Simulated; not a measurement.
## In started on a Li site in antifluorite Li2S, 96 atoms, charge +1

All numbers below come from DFT, PBEsol, PAW, plane waves.

Command:

```sh
dft run in.yaml --threads 8 --pin off --max-ram 118750MiB --runs-dir r --events-out ev --progress --plain --backend cuda --devices 0, --max-vram 170GiB
```

The input less its lattice and atoms (starting moments on atoms near the defect: 1 μB in all):

```yaml
crystal:
  symmetry: { detect: false }
kpoints:
  mp_grid: { grid: [1, 1, 1], shift: [0.25, 0.25, 0.25] }
hamiltonian:
  xc: pbesol
total_charge: 1
magnetization:
  spin_polarized: true
scf:
  occupations: { method: fermi_dirac, width: 0.01 }
relax:
  f_tol: 0.03
  max_steps: 80
  escape_saddle: false
  adjacent_minimum: "off"
output:
  forces: true
  eigenvalues: true
  populations: true
  charged_corrections: { epsilon: 7.5 }
```

Start:

```
Li In S
1.0
    11.31391    0.00000    0.00000
     0.00000   11.31391    0.00000
     0.00000    0.00000   11.31391
Li In S
63 1 32
Direct
  0.37325 0.12487 0.12536
  0.37329 0.12456 0.62315
  0.37573 0.62254 0.12644
  0.87495 0.12644 0.12541
  0.86842 0.12532 0.62454
  0.87768 0.62375 0.12318
  0.87479 0.62415 0.62888
  0.12150 0.37729 0.12497
  0.12532 0.37770 0.62682
  0.12214 0.87522 0.12397
  0.12775 0.87365 0.62616
  0.62748 0.37686 0.12555
  0.62317 0.37462 0.62597
  0.62671 0.87387 0.12442
  0.62425 0.87402 0.62613
  0.12548 0.12688 0.37506
  0.12483 0.12682 0.87686
  0.12258 0.62577 0.37434
  0.12272 0.62676 0.87671
  0.62645 0.12821 0.37330
  0.62590 0.12631 0.87801
  0.62532 0.62391 0.37710
  0.62412 0.62594 0.87708
  0.12844 0.12286 0.12307
  0.12274 0.12269 0.62292
  0.12483 0.62441 0.12422
  0.12634 0.62469 0.62203
  0.62453 0.12965 0.12668
  0.62123 0.12138 0.62472
  0.62701 0.62576 0.12693
  0.62413 0.62684 0.62394
  0.37508 0.37397 0.37411
  0.37767 0.37547 0.87611
  0.37647 0.87466 0.37756
  0.37769 0.87309 0.87712
  0.87440 0.37316 0.37375
  0.87368 0.37418 0.87537
  0.87711 0.87345 0.37514
  0.87491 0.87332 0.87396
  0.37377 0.37366 0.12441
  0.37273 0.37456 0.62527
  0.37367 0.87714 0.12515
  0.37317 0.87322 0.62731
  0.87403 0.37583 0.12007
  0.87455 0.37500 0.62208
  0.87649 0.87462 0.12096
  0.87757 0.87420 0.62591
  0.37522 0.12615 0.37614
  0.37805 0.12366 0.87609
  0.37549 0.62622 0.37874
  0.37465 0.62278 0.87597
  0.87394 0.12218 0.37246
  0.87437 0.12222 0.87446
  0.87657 0.62501 0.37355
  0.87245 0.62339 0.87928
  0.12286 0.37532 0.37610
  0.12204 0.37335 0.87562
  0.12592 0.87346 0.37631
  0.12491 0.87632 0.87412
  0.62685 0.37226 0.37680
  0.62356 0.37331 0.87832
  0.62368 0.87355 0.37307
  0.62627 0.87457 0.87584
  0.37356 0.62432 0.62677
  0.99895 0.00003 0.00174
  0.00217 0.00037 0.50306
  0.99885 0.49927 0.00418
  0.99951 0.50141 0.50024
  0.49716 0.99804 0.00007
  0.49973 0.99879 0.50166
  0.50020 0.50141 0.99928
  0.49968 0.50072 0.50000
  0.24946 0.24993 0.99778
  0.24744 0.24899 0.50208
  0.24887 0.74604 0.00107
  0.24931 0.75115 0.49804
  0.74906 0.25055 0.99642
  0.75240 0.24896 0.49849
  0.75072 0.75317 0.99958
  0.74915 0.75090 0.49843
  0.24763 0.00034 0.24750
  0.24619 0.00104 0.75078
  0.25156 0.50047 0.24869
  0.24804 0.50137 0.74961
  0.74856 0.99877 0.24922
  0.75228 0.00267 0.75169
  0.75154 0.49899 0.25032
  0.75077 0.50138 0.74853
  0.99944 0.25089 0.24868
  0.99960 0.25111 0.74761
  0.00008 0.75182 0.24997
  0.00047 0.74703 0.74942
  0.49556 0.25079 0.24996
  0.50109 0.25324 0.75126
  0.49980 0.74978 0.25078
  0.49866 0.75198 0.74787
```

Steps:

| step | energy less the first (eV) | largest force component (eV/Å) |
| --- | --- | --- |
| start | 0.000 | 1.080 |
| 1 | -0.948 | 0.183 |
| 2 | -1.026 | 0.034 |
| 3 | -1.029 | 0.006 |

End:

```
Li In S
1.0
    11.31391    0.00000    0.00000
     0.00000   11.31391    0.00000
     0.00000    0.00000   11.31391
Li In S
63 1 32
Direct
  0.37451 0.12482 0.12498
  0.37460 0.12495 0.62504
  0.37467 0.62486 0.12520
  0.87461 0.12489 0.12504
  0.87450 0.12484 0.62495
  0.87459 0.62471 0.12501
  0.87470 0.62490 0.62507
  0.12433 0.37455 0.12651
  0.12085 0.37101 0.62439
  0.12429 0.87514 0.12361
  0.12072 0.87887 0.62580
  0.62493 0.37458 0.12366
  0.62871 0.37082 0.62578
  0.62489 0.87513 0.12638
  0.62851 0.87865 0.62402
  0.12439 0.12629 0.37478
  0.12430 0.12346 0.87538
  0.12089 0.62414 0.37130
  0.12055 0.62557 0.87918
  0.62498 0.12347 0.37469
  0.62483 0.12631 0.87529
  0.62874 0.62565 0.37100
  0.62841 0.62389 0.87890
  0.12416 0.12499 0.12518
  0.12407 0.12502 0.62519
  0.12416 0.62492 0.12527
  0.11523 0.62501 0.62540
  0.62543 0.12501 0.12510
  0.62534 0.12500 0.62515
  0.62543 0.62496 0.12521
  0.63470 0.62477 0.62499
  0.37398 0.37111 0.37116
  0.37528 0.37082 0.87905
  0.37544 0.87897 0.37104
  0.37350 0.87861 0.87892
  0.87613 0.37464 0.37479
  0.87313 0.37453 0.87535
  0.87328 0.87522 0.37476
  0.87588 0.87512 0.87534
  0.37473 0.37439 0.12519
  0.37497 0.36538 0.62517
  0.37474 0.87572 0.12522
  0.37465 0.88484 0.62505
  0.87470 0.37437 0.12518
  0.87480 0.37436 0.62518
  0.87469 0.87566 0.12515
  0.87481 0.87568 0.62520
  0.37481 0.12514 0.37453
  0.37475 0.12500 0.87583
  0.37489 0.62513 0.36572
  0.37452 0.62475 0.88523
  0.87478 0.12503 0.37451
  0.87468 0.12495 0.87583
  0.87487 0.62500 0.37454
  0.87470 0.62497 0.87585
  0.12473 0.37489 0.37511
  0.11704 0.36738 0.88296
  0.11724 0.88265 0.36762
  0.12451 0.87515 0.87535
  0.63253 0.36741 0.36762
  0.62487 0.37492 0.87536
  0.62495 0.87519 0.37497
  0.63193 0.88235 0.88245
  0.37434 0.62441 0.62489
  0.99977 0.99975 0.99995
  0.99872 0.00091 0.49981
  0.99866 0.49958 0.00114
  0.99987 0.49994 0.50018
  0.49994 0.00075 0.00093
  0.49977 0.99997 0.50007
  0.49975 0.49988 0.00015
  0.50850 0.49184 0.49203
  0.24937 0.24893 0.00109
  0.24972 0.25007 0.50015
  0.24961 0.74995 0.00021
  0.24178 0.75859 0.49214
  0.74949 0.25002 0.99992
  0.75071 0.24891 0.49979
  0.75048 0.75021 0.00093
  0.74976 0.75000 0.50003
  0.24939 0.00091 0.24913
  0.24960 0.99994 0.75019
  0.24976 0.49995 0.25028
  0.24153 0.49188 0.75895
  0.74953 0.99977 0.25018
  0.75048 0.00074 0.75040
  0.75071 0.49960 0.24912
  0.74970 0.49987 0.75018
  0.99989 0.25012 0.25029
  0.99868 0.24896 0.75043
  0.99876 0.75024 0.24917
  0.99974 0.74997 0.75021
  0.50001 0.24898 0.24913
  0.49974 0.25002 0.75019
  0.49980 0.75001 0.25019
  0.50728 0.75758 0.75776
```

Self-consistency was reached.

Time: 4.8 s of wall time on one NVIDIA GB200 with 8 processor threads, on a host shared with other runs; peak host memory 2.1 GiB.

Problem. How much energy did the relaxation gain, and which atom moved most?

Solution. 1.03 eV in 3 steps, from a start with small random displacements; atom 58 (Li) moved 0.17 Å, the median atom 0.04 Å (drift of the whole cell removed).

The moment started at 1 μB and ended at 1.0 μB; no other spin state is shown. The one k point has no symmetry partners, which can distort the end along one axis.
